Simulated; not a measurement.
Input

```yaml
crystal:
  lattice:
    - [5.1382604225, 0.0, 0.0]
    - [0.0, 5.1382604225, 0.0]
    - [0.0, 0.0, 5.1382604225]
  atoms:
    - { symbol: Au, position: [0.0, 0.0, 0.0] }
    - { symbol: Au, position: [0.5, 0.5, 0.5] }
    - { symbol: Au, position: [0.25, 0.0, 0.5] }
    - { symbol: Au, position: [0.75, 0.0, 0.5] }
    - { symbol: Au, position: [0.5, 0.25, 0.0] }
    - { symbol: Au, position: [0.5, 0.75, 0.0] }
    - { symbol: Au, position: [0.0, 0.5, 0.25] }
    - { symbol: Au, position: [0.0, 0.5, 0.75] }
hamiltonian:
  xc: rpbe
  pseudopotentials:
    kind: paw
    paw:
      Au: "pseudopotentials/Au.paw"
basis:
  ecutwfc: 420
  fft_grid_basis: typed
kpoints:
  mp_grid: { grid: [5, 5, 5], shift: [0, 0, 0] }
magnetization:
  spin_polarized: false
scf:
  occupations: { method: fermi_dirac, width: 0.1 }
relax:
  max_steps: 60
  f_tol: 0.01
  cell: {}
```

and its output:

```
Engine: dft, aarch64-unknown-linux-gnu
Pseudopotentials: kind: paw
Pseudopotential: Au, paw, valence charge 19, recommended cutoff 420 eV (normal) 
Functional definition: RPBE
  parameter kappa = 0.804
  parameter beta = 0.06672455060314922
  exchange = rpbe_x(kappa = kappa, mu = beta*pi^2/3)
  correlation = pbe_c(beta = beta)
Crystal: 8 atoms, lattice volume = 135.659 Å³
Basis set: ecut = 420 eV, 2601 PW (Γ), exchange–correlation on 72×72×72 points (8 copies of the dense FFT grid, shifted against one another)
Bands: 92, of which v1, the nominal top of the filled ones, is band 76 counted from 1 (75 counted from 0)
Symmetry: 48 space group operations
Space group: Pm-3n (ITA 223), of the structure as read, at distance tolerance 5.1e-5 Å
k-points: 10 of 125
Non-local potential: Au, projectors of the file, l = 0: 3, l = 1: 2, l = 2: 2, l = 3: 1
PAW form: soft (Blöchl's): semilocal exchange-correlation on the pseudo side does not see the compensation charge
PAW frozen core: Au, regenerated for the run's functional, and the local potential with it (the file was generated under x = pbe(κ = 0.804, μ = 0.2195149727645171), c = pbe(β = 0.06672455060314922))
PAW one-centre angular grid: Au, 590 points (default); XC on 64 Gauss nodes
Initial density: superposition of atomic densities (neutral atoms: chi_scale 0, normalization atom), corrected by the library's trained network
Initial wavefunctions: pseudopotential atomic-orbital guess
Functional: x = rpbe, c = pbe(β = 0.06672455060314922)
SCF iter   1: F=—  HF=-105306.159757 eV  |F-HF|=—  |Δ(HF+E_count)|=         —  Δρ=5.87e-3  dr2=4.04e-2  ethr=1.77e-3  ⟨swp⟩=5.3  Hψ=2858  notcnv=0  defer=29
SCF iter   2: F=—  HF=-105306.156652 eV  |F-HF|=—  |Δ(HF+E_count)|=   3.10e-3  Δρ=2.47e-3  dr2=6.02e-3  ethr=2.66e-5  ⟨swp⟩=2.1  Hψ=1372  notcnv=0  defer=43
SCF iter   3: F=—  HF=-105306.155851 eV  |F-HF|=—  |Δ(HF+E_count)|=   8.01e-4  Δρ=6.67e-4  dr2=3.67e-4  ethr=3.96e-6  ⟨swp⟩=2.2  Hψ=1256  notcnv=0  defer=43
SCF iter   4: F=—  HF=-105306.155903 eV  |F-HF|=—  |Δ(HF+E_count)|=   5.21e-5  Δρ=1.01e-4  dr2=9.49e-6  ethr=2.41e-7  ⟨swp⟩=2.1  Hψ=1603  notcnv=0  defer=43
SCF iter   5: F=—  HF=-105306.155890 eV  |F-HF|=—  |Δ(HF+E_count)|=   1.30e-5  Δρ=2.04e-5  dr2=4.82e-7  ethr=6.24e-9  ⟨swp⟩=2.2  Hψ=1332  notcnv=0  defer=43
SCF iter   6: F=-105306.155890 eV  HF=-105306.155890 eV  |F-HF|=1.11e-9  |Δ(HF+E_count)|=   1.24e-8  Δρ=3.62e-6  dr2=1.20e-8  ethr=6.58e-11  ⟨swp⟩=4.0  Hψ=2911  notcnv=0
SCF 1 converged in 6 iterations: F = -105306.155890 eV  dr2 = 1.20e-8
relax step   1: F+E_penalty+E_count = -105306.15589024 eV  Δ(F+E_penalty+E_count) = +0.000e0 eV  max|allowed force component| = 1.532e-17 eV/Å  Δτ_max = 0.0000 Å  P = +19.504 GPa  Ω = 135.659 Å³  (6 SCF iters, dr2 threshold 1.00e-7 eV, accepted)
...
SCF iter   4: F=—  HF=-105307.091584 eV  |F-HF|=—  |Δ(HF+E_count)|=   9.82e-7  Δρ=1.74e-6  dr2=4.22e-9  ethr=1.66e-11  ⟨swp⟩=2.0  Hψ=1613  notcnv=0
SCF iter   5: F=—  HF=-105307.091584 eV  |F-HF|=—  |Δ(HF+E_count)|=   1.21e-9  Δρ=5.58e-7  dr2=2.15e-10  ethr=2.78e-12  ⟨swp⟩=2.0  Hψ=1292  notcnv=0
SCF iter   6: F=-105307.091584 eV  HF=-105307.091584 eV  |F-HF|=1.46e-11  |Δ(HF+E_count)|=  8.73e-11  Δρ=2.04e-7  dr2=3.04e-11  ethr=1.00e-12  ⟨swp⟩=3.9  Hψ=2773  notcnv=0
SCF 5 converged in 6 iterations: F = -105307.091584 eV  dr2 = 3.04e-11
relax step   5: F+E_penalty+E_count = -105307.09158423 eV  Δ(F+E_penalty+E_count) = -5.292e-3 eV  max|allowed force component| = 2.226e-17 eV/Å  Δτ_max = 0.0000 Å  P = -0.013 GPa  Ω = 153.375 Å³  stress off target by 1.30e-2 GPa  SCF on the basis re-selected at this cell (its energy is not comparable with the rows above)  (6 SCF iters)
basis re-selected at this cell: Δ(F+E_penalty+E_count) = -5.292e-3 eV, ΔP = -0.012 GPa vs the last step (what re-selecting the basis moved, of the pressure what is left beyond the Pulay correction that the steps carried, after the strain that the cell walked since its last selection, with what the two solves' SCF thresholds leave and, on support functions, any second-order correction that the steps lacked; it is no measure of the basis error at this ecutwfc). This SCF's stress stands 1.30e-2 GPa from its target on what of the cell is left free (relax.cell.stress_tol is 5.00e-2 GPa) and its largest allowed force component is 2.23e-17 eV/Å (relax.f_tol is 1.00e-2 eV/Å): within both
SCF converged after 6 iterations
Free energy (F): -105307.091584 eV
Harris-Foulkes:  -105307.091584 eV  (|F-HF|=1.46e-11)
Internal energy: -105307.028488 eV  (E = F + TS)
E sigma→0 (E₀):  -105307.060036 eV
Entropy (-TS):   -0.063096 eV (-7.887 meV/atom)
Fermi energy:    17.779681 eV
--- Per-component energies (eV) ---
  E_band       = -2031.479497
  E_kinetic    = 4832.120595
  E_local      = -15135.666487  (includes V_loc(G=0)·N_el)
  E_nonlocal   = 591.862523
  E_hartree    = 6382.154232
  E_xc         = -1820.486498
  E_vxc        = -2193.034791  (∫ρ·V_xc dr)
  E_paw        = -77768.553827  (= ΣΔE_a)
  E_vpaw       = -2891.081251  (= ΣTr[D̂ρ^β])
  E_aug_tail   = 0.011406  (compensation charges beyond the density's cutoff)
  E_ewald      = -22388.092796
  E_core_change = -0.377635  (= ΣΔE_core)
  E_smearing   = -0.063096  (= −TS)
  E_closure    = -0.000000  (closes the sum)
  Σ components = -105307.091584   (vs F -105307.091584, Δ=0.00e0)
--- Forces (eV/Å), atoms counted from 1 ---
  atom   1  Au     0.00000000     0.00000000     0.00000000
  atom   2  Au    -0.00000000    -0.00000000    -0.00000000
  atom   3  Au    -0.00000000    -0.00000000    -0.00000000
  atom   4  Au     0.00000000     0.00000000     0.00000000
  atom   5  Au     0.00000000     0.00000000    -0.00000000
  atom   6  Au     0.00000000    -0.00000000     0.00000000
  atom   7  Au     0.00000000    -0.00000000    -0.00000000
  atom   8  Au    -0.00000000     0.00000000     0.00000000
  max |Σ_I F_I| component: 2.54e-17 eV/Å
--- Stress (GPa, compression-positive) ---
       -0.013017       0.000000       0.000000
        0.000000      -0.013017       0.000000
        0.000000       0.000000      -0.013017
  P = ⅓ Tr σ = -0.0130 GPa (-0.130 kbar)
--- Relaxed structure (4 steps of the walk, 4 accepted, 1 SCFs on fresh bases) ---
  F+E_penalty+E_count = -105307.09158423 eV   max|allowed force component| = 2.226e-17 eV/Å   (the final SCF, on the basis selected at the relaxed cell)
  cell:  # Å, volume = 153.3747 Å³
    - [5.35284403949324, -2.8888949165808538e-33, -8.9876730738071e-34]
    - [-2.8888949165808538e-33, 5.35284403949324, -3.851859888774472e-34]
    - [-1.1555579666323413e-33, -3.851859888774472e-34, 5.35284403949324]
  atoms:
    - { symbol: Au, position: [1.92083764214155e-34, -4.533972354823096e-34, 2.3548349420905742e-35] }
    - { symbol: Au, position: [0.5, 0.5, 0.5] }
    - { symbol: Au, position: [0.25, 2.4500044371595194e-35, 0.5] }
    - { symbol: Au, position: [0.75, -2.8599653389949675e-35, 0.5] }
    - { symbol: Au, position: [0.5, 0.25, -2.1989033847853023e-34] }
    - { symbol: Au, position: [0.5, 0.75, 1.73672127283509e-34] }
    - { symbol: Au, position: [-1.6165392822672549e-34, 0.5, 0.25] }
    - { symbol: Au, position: [5.074486281945439e-35, 0.5, 0.75] }
```

Launched by

```sh
dft run input.yaml --threads 4 --pin off --max-ram 8192MiB --backend cpu --events-out ev --progress --plain --runs-dir out
```

On 4 threads of Arm Neoverse V1 (shared host) this took about 8.6 s of wall time and 33 s of CPU time, with 0.6 GiB at the peak.
